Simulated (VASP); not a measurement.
The system is GeH.

```xyz
4
Lattice="4.0617 0.0000 0.0000 -2.0308 3.5175 0.0000 0.0000 0.0000 4.9478" Properties=species:S:1:pos:R:3 pbc="T T T"
Ge    0.0000    2.3450    2.8390
Ge    2.0308    1.1725    2.1088
H     0.0000    2.3450    4.3839
H     2.0308    1.1725    0.5640
```

Measurements of this composition are mostly on another form, of space group No. 186.

Base run:

| Quantity | Value |
| --- | --- |
| Program | VASP 6.6.1 |
| Functional | HSE06 |
| Potentials or basis | VASP PAW PBE potentials, release 64 (Ge_d, H) |
| Cutoff | 520 eV |
| k mesh | 6 × 6 × 4 |
| Occupations | gaussian, width 0.05 eV |
| Spin | no spin polarisation |

Its results: band gap on the k mesh 1.54 eV, direct; pressure -0.8 GPa; largest force 0.182 eV/Å.

Problem. The run is repeated on the same cell with these changes: functional from HSE06 to PBE; dispersion from none to TS. What comes out?

Solution. Band gap on the k mesh 0.77 eV, direct; pressure -0.1 GPa; largest force 0.012 eV/Å.

Several settings changed at once, so the effect can't be laid on one alone.

Caveats: the PAW data sets were made with another functional, which shifts forces and pressure a little (some runs).

A k mesh can miss the band edges.

Timing: of two timed runs behind this (inputs of 4 atoms), the shorter needed 43 s of wall time and the longer 87 min, on one MPI rank of Intel Xeon Platinum 8488C (Sapphire Rapids). For example: HSE06 single point, 87 min. Launch command: `mpirun -np 1 vasp_std > vasp.out`. The hosts were shared, so the times are rough.
